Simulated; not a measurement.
# NiCl2, rutile type: two electronic states of one cell, part 2 of 2

An SCF can end in more than one state. Here NiCl2, rutile type, a known structure type filled with other elements, at an estimated volume, is run from each state found earlier: which lies lowest, and what else changes?

DFT, PBE, with U_eff = 3.07 eV on Ni d, plane waves, PAW. Earlier steps stand in the parts before.

### 4 Run from state B

Contents of input.yaml:

```yaml
crystal:
  lattice:
    - [5.54941374, 0.0, 0.0]
    - [0.0, 5.54941374, 0.0]
    - [0.0, 0.0, 3.64791643]
  atoms:
    - { symbol: Ni, position: [0.0, 0.0, 0.0], spin: 2.0 }
    - { symbol: Ni, position: [0.5, 0.5, 0.5], spin: -2.0 }
    - { symbol: Cl, position: [0.304, 0.304, 0.0] }
    - { symbol: Cl, position: [0.696, 0.696, 0.0] }
    - { symbol: Cl, position: [0.804, 0.196, 0.5] }
    - { symbol: Cl, position: [0.196, 0.804, 0.5] }
kpoints:
  mp_grid: { grid: [3, 3, 5], shift: [0.0, 0.0, 0.0] }
  band_path:
    path:
      - [0.0, 0.0, 0.0]
      - [0.0, 0.5, 0.0]
      - [0.5, 0.5, 0.0]
      - [0.0, 0.0, 0.0]
      - [0.0, 0.0, 0.5]
      - [0.0, 0.5, 0.5]
      - [0.5, 0.5, 0.5]
      - [0.0, 0.0, 0.5]
    npoints: 7
magnetization:
  spin_polarized: true
scf:
  occupations: { method: fermi_dirac }
  lower_state_search: "off"
  max_iter: 200
hamiltonian:
  pseudopotentials: { kind: paw }
  xc: pbe
  hubbard:
    projectors: all-electron-ortho-atomic
    sites: [{ species: Ni, l: d, u_eff: 3.07 }]
basis:
  ecutwfc: 420
  fft_grid_basis: typed
output:
  forces: true
  stress: true
  eigenvalues: true
  bader: true
  populations: true
  elf: true
  write_potential: true
  volumetric_format: npy
  dos:
    e_range: [-12, 8]
    de: 0.05
    projected: { site_lists: { Cl: [Cl], Ni: [Ni] } }
checkpoint:
  read: saved_state
```

Output:

```text
Warning: checkpoint.read: basis.xc_grid differs: saved 1, current 2 (points along each axis for each point of the dense box; where the key is left out runs that use forces, runs that use the stress, dielectric runs by a finite field, finite-displacement phonons, runs of phonons.displacement_patterns under a GGA or a meta-GGA, phonons by method: dfpt, dielectric runs by the response, runs on support functions, runs on PAW files under a meta-GGA or a hybrid on one, runs at kind: all_electron or under a hybrid on a GGA, runs under a text's formulas of a gradient, and runs on PAW files that evaluate rPW86 or Becke's exchange or LYP's correlation can take a finer level, which can go by the root key accuracy; a number is taken as typed: the saved number, typed, holds this deck to the state's level, where the deck is accepted there); the SCF iterates at this deck's level from the saved density; a trajectory continued from that state goes on on another energy surface; basis.xc_grid: 1, typed and accepted, keeps it on the saved one
Warning: RAYON_NUM_THREADS=1 ignored (pool sized by the plan → 1); use --threads N
Ni: projections on atomic orbitals take those of the free atom [Ne] 3s2 3p6 3d8 4s2, of charge +0.00 (hamiltonian.pseudopotentials.projection_atoms); the dataset's partial waves leave at most 1.6e-6 of an orbital's norm unspanned inside its sphere
Cl: projections on atomic orbitals take those of the free atom [Ne] 3s2 3p5, of charge +0.00 (hamiltonian.pseudopotentials.projection_atoms); the dataset's partial waves leave at most 2.1e-7 of an orbital's norm unspanned inside its sphere
Engine: dft, x86_64-unknown-linux-gnu
Pseudopotentials: kind: paw
Pseudopotential: Ni, paw, valence charge 18, recommended cutoff 420 eV (normal), Ni.paw
Pseudopotential: Cl, paw, valence charge 7, recommended cutoff 420 eV (normal), Cl.paw
Functional definition: PBE
  parameter kappa = 0.804
  parameter beta = 0.06672455060314922
  exchange = pbe_x(kappa = kappa, mu = beta*pi^2/3)
  correlation = pbe_c(beta = beta)
Crystal: 6 atoms, lattice volume = 112.341 Å³
Basis set: ecut = 420 eV, 2193 PW (Γ), exchange–correlation on 80×80×50 points (8 copies of the dense FFT grid, shifted against one another)
Bands: 41, of which v1, the nominal top of the filled ones, is band 32 counted from 1 (31 counted from 0)
Symmetry: 8 space group operations
Space group: Cmmm (ITA 65), of the structure as read, at distance tolerance 4.8e-5 Å
Magnetic group: BNS 136.498 (UNI 1158), of the structure as read, at distance tolerance 4.8e-5 Å
k-points: 12 of 45
Non-local potential: Ni, projectors of the file, l = 0: 3, l = 1: 2, l = 2: 3, l = 3: 1
Non-local potential: Cl, projectors of the file, l = 0: 2, l = 1: 2, l = 2: 2
PAW form: soft (Blöchl's): semilocal exchange-correlation on the pseudo side does not see the compensation charge
PAW one-centre angular grid: Ni, 590 points (default); XC on 64 Gauss nodes
PAW one-centre angular grid: Cl, 110 points (default); XC on 64 Gauss nodes
Initial density: read from a saved state, or passed on in memory by an earlier SCF of this step, an earlier step, the calling program or the single point that the run made first
Starting moments: Σ|m| = 4 μB on 2 of 6 sites; this step starts from the density that it was given
Initial wavefunctions: pseudopotential atomic-orbital guess
Functional: x = pbe(κ = 0.804, μ = 0.2195149727645171), c = pbe(β = 0.06672455060314922)
iter 1 solved again at ethr=8.18e-5 eV; its pass at ethr=3.10e-3 eV (dr2=5.24e-2 eV) is discarded
SCF iter   1: F=—  HF=-15997.882617 eV  |F-HF|=—  |Δ(HF+E_count)|=         —  Δρ=1.94e-2 (↑1.94e-2 ↓1.93e-2)  dr2=5.16e-2  dr2_m=1.90e-1  M=0.000 μB ∫|m|=3.590 μB  β_m=1.00  ethr=8.18e-5  ⟨swp⟩=2.2  Hψ=5078  notcnv=0
preconditioner: auto → Resta (q_TF=auto, 2.484 Å⁻¹)  ε∞=5.5  [insulator: Δε(μ)=1.935 eV  Ē_g=11.495 eV  σ=0.100 eV  W_gap=1.00  n_scr=30 (ndim 8)  ℏωp=24.3 eV  f_vac=0.054  D(μ)=0.00/eV (n_scr^D=0)  ε∞_Penn≈5.5]
spin=Collinear: Resta preconditioning applied to the charge; magnetization (m = ρ↑ − ρ↓) channel mixes plain (no charge-response kernel on spin).
SCF iter   2: F=—  HF=-15999.000877 eV  |F-HF|=—  |Δ(HF+E_count)|=    1.12e0  Δρ=9.69e-3 (↑9.69e-3 ↓9.69e-3)  dr2=2.39e-2  dr2_m=5.30e-4  M=0.000 μB ∫|m|=3.573 μB  β_m=0.30  ethr=8.07e-5  ⟨swp⟩=3.1  Hψ=2015  notcnv=0
SCF iter   3: F=—  HF=-15999.306165 eV  |F-HF|=—  |Δ(HF+E_count)|=   3.05e-1  Δρ=2.79e-3 (↑2.78e-3 ↓2.79e-3)  dr2=2.27e-3  dr2_m=2.78e-4  M=-0.000 μB ∫|m|=3.567 μB  β_m=0.30  ethr=3.73e-5  ⟨swp⟩=2.0  Hψ=1741  notcnv=0  defer=7
SCF iter   4: F=—  HF=-15999.350437 eV  |F-HF|=—  |Δ(HF+E_count)|=   4.43e-2  Δρ=5.44e-4 (↑5.44e-4 ↓5.18e-4)  dr2=2.60e-4  dr2_m=1.77e-4  M=0.000 μB ∫|m|=3.565 μB  β_m=0.30  ethr=3.54e-6  ⟨swp⟩=2.0  Hψ=1777  notcnv=0  defer=13
SCF iter   5: F=—  HF=-15999.351450 eV  |F-HF|=—  |Δ(HF+E_count)|=   1.01e-3  Δρ=3.18e-4 (↑3.01e-4 ↓3.18e-4)  dr2=4.03e-5  dr2_m=7.99e-5  M=-0.000 μB ∫|m|=3.566 μB  β_m=0.30  ethr=4.06e-7  ⟨swp⟩=2.0  Hψ=1411  notcnv=0  defer=13
Mixer restart at iter 5: flushing history
spin-set hold released at iteration 5 (site moments contracting): the magnetisation degrees of freedom join the quasi-Newton model from the next iteration; the mixer history was flushed
SCF iter   6: F=—  HF=-15999.351710 eV  |F-HF|=—  |Δ(HF+E_count)|=   2.60e-4  Δρ=2.22e-4 (↑2.22e-4 ↓2.19e-4)  dr2=2.33e-5  dr2_m=4.16e-5  M=0.000 μB ∫|m|=3.567 μB  β_m=0.65  ethr=6.29e-8  ⟨swp⟩=2.3  Hψ=1701  notcnv=0  defer=13
SCF iter   7: F=—  HF=-15999.351981 eV  |F-HF|=—  |Δ(HF+E_count)|=   2.71e-4  Δρ=1.63e-4 (↑1.63e-4 ↓1.06e-4)  dr2=5.01e-5  dr2_m=1.76e-6  M=-0.000 μB ∫|m|=3.568 μB  β_m=0.49  ethr=3.64e-8  ⟨swp⟩=2.0  Hψ=1739  notcnv=0  defer=13
SCF iter   8: F=—  HF=-15999.351974 eV  |F-HF|=—  |Δ(HF+E_count)|=   7.27e-6  Δρ=1.91e-5 (↑1.66e-5 ↓1.91e-5)  dr2=1.74e-6  dr2_m=8.54e-8  M=0.000 μB ∫|m|=3.567 μB  β_m=0.74  ethr=3.64e-8  ⟨swp⟩=2.0  Hψ=1693  notcnv=0  defer=13
SCF iter   9: F=—  HF=-15999.351976 eV  |F-HF|=—  |Δ(HF+E_count)|=   1.94e-6  Δρ=3.09e-5 (↑1.87e-5 ↓3.09e-5)  dr2=2.00e-6  dr2_m=5.66e-8  M=-0.000 μB ∫|m|=3.567 μB  β_m=0.74  ethr=2.72e-9  ⟨swp⟩=2.0  Hψ=1653  notcnv=0  defer=13
SCF iter  10: F=—  HF=-15999.351975 eV  |F-HF|=—  |Δ(HF+E_count)|=   1.47e-7  Δρ=7.46e-6 (↑3.58e-6 ↓7.46e-6)  dr2=1.03e-7  dr2_m=1.17e-8  M=0.000 μB ∫|m|=3.567 μB  β_m=0.80  ethr=2.72e-9  ⟨swp⟩=2.0  Hψ=1638  notcnv=0  defer=13
SCF iter  11: F=-15999.351975 eV  HF=-15999.351975 eV  |F-HF|=4.05e-9  |Δ(HF+E_count)|=   4.10e-8  Δρ=1.28e-6 (↑1.28e-6 ↓1.02e-6)  dr2=4.47e-9  dr2_m=5.59e-10  M=-0.000 μB ∫|m|=3.567 μB  ethr=1.56e-10  ⟨swp⟩=9.3  Hψ=6040  notcnv=0
SCF 1 converged in 11 iterations: F = -15999.351975 eV  dr2 = 4.47e-9
NSCF: frozen V_eff on 50 k-points
SCF converged after 11 iterations
Magnetization: -0.0000 μB (32.0000 up, 32.0000 down)
Absolute magnetization: 3.5663 μB (∫|ρ↑−ρ↓|, with the PAW one-centre terms)
Spin contamination: 1.8812 ħ² per cell (⟨S²⟩ above its minimum at these occupations)
Per-site moments (μB) at R_I (Å): [(1.5336004873123994, 0.9841462442606812), (-1.5336026919393664, 0.9841462442606812), (-0.04563646602611056, 0.9841462442606812), (-0.045636466026110434, 0.9841462442606813), (0.04563753456926236, 0.9841462442606812), (0.04563753456926252, 0.9841462442606812)]
Free energy (F): -15999.351975 eV
Harris-Foulkes:  -15999.351975 eV  (|F-HF|=4.05e-9)
Internal energy: -15999.351883 eV  (E = F + TS)
E sigma→0 (E₀):  -15999.351929 eV
Entropy (-TS):   -0.000092 eV (-0.015 meV/atom)
Fermi energy:    6.529891 eV
--- Per-component energies (eV) ---
  E_band       = -1029.134403
  E_kinetic    = 1198.144778
  E_local      = -11193.881210  (includes V_loc(G=0)·N_el)
  E_nonlocal   = 1397.919951
  E_hartree    = 4668.931232
  E_xc         = -592.858180
  E_vxc        = -699.892320  (∫ρ·V_xc dr)
  E_hubbard    = 1.261794  (on-site DFT+U / exact-exchange correction)
  E_vhub       = -23.336452  (the Hubbard potential's part of the band-sum identity)
  E_paw        = -5902.529924  (= ΣΔE_a)
  E_vpaw       = -1045.950727  (= ΣTr[D̂ρ^β])
  E_aug_tail   = 0.001395  (compensation charges beyond the density's cutoff)
  E_ewald      = -5576.341719
  E_smearing   = -0.000092  (= −TS)
  E_closure    = 0.000000  (closes the sum)
  Σ components = -15999.351975   (vs F -15999.351975, Δ=0.00e0)
--- Forces (eV/Å), atoms counted from 1 ---
  atom   1  Ni     0.00000000     0.00000000     0.00000000
  atom   2  Ni     0.00000000     0.00000000     0.00000000
  atom   3  Cl    -0.02429754    -0.02429754     0.00000000
  atom   4  Cl     0.02429754     0.02429754     0.00000000
  atom   5  Cl    -0.02429986     0.02429986     0.00000000
  atom   6  Cl     0.02429986    -0.02429986     0.00000000
  max |Σ_I F_I| component: 0.00e0 eV/Å
--- Stress (GPa, compression-positive) ---
        4.113306      -0.000007       0.000000
       -0.000007       4.113306       0.000000
        0.000000       0.000000       1.507237
  P = ⅓ Tr σ = 3.2446 GPa (32.446 kbar)
--- Band table (eV; the first three rows and the last of 24) ---
  k-point 0 ↑: bands = ["-98.2292", "-96.2772", "-58.6735", "-58.5936", "-58.5400", "-56.7396", "-56.6950", "-56.6596", "-9.5072", "-8.2565", "-8.1921", "-8.1525", "-0.3790", "0.6008", "0.6617", "1.3818", "2.2808", "2.4402", "2.5822", "2.5863", "2.8409", "2.9060", "3.0772", "3.2294", "3.4408", "4.3615", "4.5443", "4.6048", "5.2054", "5.2152", "5.5673", "5.5969", "7.8158", "8.0874", "10.2951", "12.1304", "12.4955", "12.5685", "13.7466", "13.7491", "16.8954"]
  k-point 1 ↑: bands = ["-98.2292", "-96.2772", "-58.6738", "-58.5935", "-58.5400", "-56.7400", "-56.6950", "-56.6596", "-9.3102", "-8.2320", "-8.1777", "-8.1406", "-0.1288", "0.6625", "0.6965", "1.6049", "1.8786", "1.9414", "2.6388", "2.7586", "2.9150", "2.9237", "3.0641", "3.1766", "3.3057", "3.7172", "4.3439", "4.5034", "4.7772", "5.0077", "5.2403", "5.3753", "7.6708", "7.7997", "11.1377", "13.0649", "13.2624", "13.8728", "13.9782", "15.1918", "16.0410"]
  k-point 2 ↑: bands = ["-98.2292", "-96.2772", "-58.6743", "-58.5935", "-58.5399", "-56.7406", "-56.6950", "-56.6595", "-8.8317", "-8.3734", "-8.1909", "-8.0550", "0.3817", "0.6754", "0.9890", "1.4330", "1.6440", "1.9443", "2.1083", "2.1351", "2.7314", "2.9030", "3.0687", "3.1495", "3.2303", "3.5152", "4.0953", "4.3018", "4.4957", "4.6308", "4.7521", "5.1147", "7.4598", "7.6759", "11.7515", "12.8379", "14.9267", "15.7504", "15.7726", "15.9363", "16.1209"]
  k-point 11 ↓: bands = ["-98.2291", "-96.2772", "-58.6743", "-58.5935", "-58.5399", "-56.7406", "-56.6950", "-56.6595", "-8.6183", "-8.4524", "-8.2438", "-8.1406", "0.3831", "0.6411", "0.8873", "0.8915", "1.3669", "1.6841", "2.3233", "2.4014", "2.5395", "2.8761", "3.0415", "3.0690", "3.5144", "3.6649", "4.3598", "4.7135", "4.7731", "4.8176", "5.1493", "5.1827", "7.6056", "7.8244", "11.7205", "11.7522", "14.1458", "14.4371", "15.0097", "15.1190", "15.8170"]
Occupation matrices written to <dir>
--- Löwdin populations: 6 sites ---
  site symbol       q [e]    m [muB]
     0     Ni     16.9864     1.4950
     1     Ni     16.9864    -1.4950
     2     Cl      7.4294    -0.0703
     3     Cl      7.4294    -0.0703
     4     Cl      7.4294     0.0703
     5     Cl      7.4294     0.0703
  spilling = 0.004834 (of n_electrons = 64.000000)
--- Bader charges: 6 sites ---
  site symbol  charge [e]  shift [e]    m [muB]
     0     Ni      1.0476     0.0007     1.5309
     1     Ni      1.0476     0.0007    -1.5309
     2     Cl     -0.5238     0.0003    -0.0558
     3     Cl     -0.5238     0.0003    -0.0558
     4     Cl     -0.5238     0.0003     0.0558
     5     Cl     -0.5238     0.0003     0.0558
  estimated error of the sums over rays = 4.9e-4 e
```

Wall time 71 s (1 thread of an x86-64 CPU, shared host); peak memory 0.71 GiB.

### 5 What state B looks like

States per cell by energy window, from dos.tsv and pdos.tsv (tetrahedra; eV from the Fermi level):

```
from    to  total    up  down  Cl p  Ni s  Ni d
-7.0  -6.0   1.89  0.94  0.94  1.12  0.20  0.54
-6.0  -5.0   6.01  3.00  3.00  2.82  0.22  2.86
-5.0  -4.0   6.72  3.36  3.36  2.98  0.13  3.50
-4.0  -3.0  10.57  5.28  5.28  4.67  0.09  5.67
-3.0  -2.0   6.24  3.12  3.12  3.43  0.04  2.65
-2.0  -1.0   8.39  4.19  4.19  6.76  0.02  1.52
-1.0   0.0   0.19  0.10  0.10  0.16  0.00  0.04
 0.0   1.0   0.02  0.01  0.01  0.00  0.00  0.01
 1.0   2.0   3.98  1.99  1.99  0.89  0.02  2.96
 2.0   3.0   0.00  0.00  0.00  0.00  0.00  0.00
 3.0   4.0   0.00  0.00  0.00  0.00  0.00  0.00
 4.0   5.0   0.25  0.12  0.12  0.03  0.14  0.00
 5.0   6.0   2.62  1.31  1.31  0.45  1.35  0.02
```

Gathered by element (positive charge: electrons given up): Löwdin charges also hold the electrons that the projection spills.

```
element  atoms  Bader charge (e)  Bader volume (Å³)  Löwdin charge (e)  Bader moment, size (μB)
     Ni      2             +1.05               10.5              +1.01                     1.53
     Cl      4             -0.52               22.9              -0.43                     0.06
```

The Löwdin projection spills 0.5 % of the electrons and depends on the orbitals chosen; where it disagrees with Bader's partition, neither is an observable.

Occupation eigenvalues of the Hubbard shells:

```
atom  shell  spin               eigenvalues
 Ni1      d    up  0.99 0.99 0.99 0.99 1.00
 Ni1      d  down  0.23 0.24 0.99 0.99 0.99
 Ni2      d    up  0.23 0.24 0.99 0.99 0.99
 Ni2      d  down  0.99 0.99 0.99 0.99 1.00
```

The main site moments: Ni1 up, Ni2 down.

### 6 The states side by side

This closing draws on all 2 parts.

```
state  free energy (meV/atom)  largest site moment (μB)  size of the net moment (μB/cell)  gap (eV)  pressure (GPa)  largest force (eV/Å)  SCF cycles
    A                    29.3                      1.61                              4.00      1.23             4.0                  0.04          12
    B                     0.0                      1.53                              0.00      1.72             3.2                  0.03          11
```

**Reading.** State B lies lowest, 29.3 meV per atom under state A. Gaps that take in a band path and gaps read on the mesh alone aren't sampled alike. At the same volume their pressures differ by 0.8 GPa. Every run converged, so convergence alone does not show that a state is the lowest.

Keep in mind: gaps of Fe, Co and Ni magnets can come out low on these datasets.
